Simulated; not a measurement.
# NaLuSe₂, a known structure type with other elements, at an estimated volume

```
CELL_PARAMETERS angstrom
2.06302 3.57326 0.00000
-2.06302 3.57326 0.00000
0.00000 -2.38217 7.04219
ATOMIC_POSITIONS crystal
Na 0.00000 0.00000 0.00000
Lu 0.50000 0.50000 0.50000
Se 0.24238 0.24238 0.72714
Se 0.75762 0.75762 0.27286
```

Level: r2SCAN, no spin polarisation; 500 eV; 7×7×7 Γ-centred mesh; fermi-dirac occupations (width 0.1 eV); the program, fixed geometry.

**Question.** What is the band gap?

**Answer.** The gap is 2.42 eV, indirect (the least direct gap found is 3.45 eV).

**Question.** What is the formation energy?

**Answer.** -1.93 eV an atom against the elements' usual phases (free molecules for gases, crystals otherwise, with no correction for O₂ or N₂), so it is bound against them; other compounds may still compete. Relaxing would lower it.

**Question.** Describe some of the short contacts.

**Answer.** Lu–Se at 2.87 Å: least valence density 0.26 e/Å³ and ELF 0.26 there. Na–Se at 3.06 Å: least valence density 0.06 e/Å³ and ELF 0.03 there, a closed-shell (ionic or weak) contact. These are pseudo-fields; inside the PAW spheres they differ from the all-electron ones.

**Question.** What does the stress say?

**Answer.** The pressure is -3.0 GPa (compression positive), so with the atoms held at these fractions the cell would first shrink.

**Question.** Which atom feels the largest force, and which way?

**Answer.** The largest is on Se3 (and as large on other atoms): 0.32 eV/Å, components (0.00, 0.00, -0.32). It makes 56° with the line to a nearest neighbour, Lu2 at 2.87 Å.

Origin: a known structure type with other elements, at an estimated volume, so it need not be a known compound.

Time and hardware: the run behind this (4 atoms in its input) took 61 s of wall time on one thread (processor not recorded). The program was a development build.
